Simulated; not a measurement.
**Zn started in the widest void in chalcopyrite ZnSiP2, 65 atoms, charge 0**

All numbers come from an electronic-structure code (PAW, plane waves, no spin–orbit coupling) at the single k point (¼, ¼, ¼) without its symmetry partners. The atoms were relaxed with PBEsol in a fixed cell; other functionals are single points on those atoms unless said otherwise. The valence top and gap of the host come from the perfect supercell at Γ, which can miss a band edge that doesn't fold there, PBEsol gap 1.13 eV, r²SCAN gap 1.50 eV.

Cell: a = 10.705 Å, b = 10.705 Å, c = 10.445 Å, α = 90.00°, β = 90.00°, γ = 90.00°.

Nearest atoms after relaxation, from the placed atom (for vacancies from the middle of the vacant sites): P at 2.36 Å, P at 2.39 Å, P at 2.41 Å, P at 2.43 Å, Zn at 2.57 Å, Si at 2.66 Å, Zn at 2.66 Å, Zn at 2.79 Å.

Chemical potentials μ are those of reference phases of the elements at zero temperature by the same functional (the usual solids, diamond for C, grey Sn, and the molecules H2, N2, O2, F2, Cl2, Br2 and S8).

```csv
functional,E(defect) − E(host) − Σ nμ + q·E_VBM (eV),monopole (eV),alignment (eV),formation energy at E_F = VBM (eV),moment (μB),"wall time, shared host"
PBEsol,2.88,0.00,0.00,2.88,0 (no spin),3.4 s on NVIDIA GB200 (relaxation)
r²SCAN,3.52,0.00,0.00,3.52,0 (no spin),4.2 s on NVIDIA GB200
```

r²SCAN one-electron levels near the gap (the ten most localised at most), from the host's valence top:

```tsv
level (eV)	spin	filling	atoms sharing it	element of the atom with most weight
-0.23	both	2.00	53.4	spread
1.42	both	2.00	24.3	spread
```

The charge may sit partly in a band of the host, at the cell's one k point and not at the band edge; then the formation energy is too high and the charge correction doesn't apply as it stands.

All elements are taken at their own reference at once; growth conditions shift these energies, within the limits that competing phases set.

One k point and a cell of this size can leave errors of several tenths of an eV in such numbers.
